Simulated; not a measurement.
# LaMg3: the cost of one run

Program: an electronic-structure code. Level of theory: DFT PBEsol, scalar-relativistic, plane waves, PAW. These are calculated values, not measurements.

### 1 Starting point

The structure is cubic, space group Fm-3m (No. 225). The conventional cell has a = 7.493 Å, b = 7.493 Å, c = 7.493 Å, α = 90.00°, β = 90.00°, γ = 90.00°. Around La (site symmetry m-3m) lie 8 Mg at 3.24 Å. Around Mg (site symmetry m-3m) lie 8 Mg at 3.24 Å. Mg (site symmetry -43m) has 4 La at 3.24 Å and 4 Mg at 3.24 Å as nearest neighbours.

As a file:

```cif
data_structure
_symmetry_space_group_name_H-M 'Fm-3m'
_symmetry_Int_Tables_number 225
_cell_length_a 7.4930
_cell_length_b 7.4930
_cell_length_c 7.4930
_cell_angle_alpha 90.000
_cell_angle_beta 90.000
_cell_angle_gamma 90.000
_cell_volume 420.69
loop_
_atom_site_label
_atom_site_type_symbol
_atom_site_symmetry_multiplicity
_atom_site_Wyckoff_symbol
_atom_site_fract_x
_atom_site_fract_y
_atom_site_fract_z
_atom_site_occupancy
La1 La 4 a 0.00000 0.00000 0.00000 1
Mg1 Mg 4 b 0.50000 0.00000 0.00000 1
Mg2 Mg 8 c 0.25000 0.75000 0.75000 1
```

(A quick probe on a coarse mesh, which set the mesh and smearing, is not shown.)

### 3 Relaxing cell and atoms

File input.yaml:

```yaml
crystal:
  lattice:
    - [0.0, 3.7464986578, 3.7464986578]
    - [3.7464986578, 0.0, 3.7464986578]
    - [3.7464986578, 3.7464986578, 0.0]
  atoms:
    - { symbol: La, position: [0.0, 0.0, 0.0] }
    - { symbol: Mg, position: [0.5, 0.5, 0.5] }
    - { symbol: Mg, position: [0.25, 0.25, 0.25] }
    - { symbol: Mg, position: [0.75, 0.75, 0.75] }
basis:
  ecutwfc: 420
kpoints:
  mp_grid: { grid: [10, 10, 10] }
hamiltonian:
  xc: pbesol
scf:
  occupations: { method: gaussian, width: 0.1 }
output:
  forces: true
  stress: true
  eigenvalues: true
  write_density: true
  write_potential: true
  elf: true
  volumetric_format: npy
relax:
  adjacent_minimum: "off"
  f_tol: 0.005
  max_steps: 80
  cell: { stress_tol: 0.05 }
```

Run with:

```
dft run input.yaml --threads 4 --pin off --max-ram 10240MiB --backend cpu --events-out ev --progress --plain --runs-dir out
```

Q: Estimate wall time and peak memory on 4 threads of Arm Neoverse V1, shared host.

About 7.7 s, with a peak of 0.48 GiB.
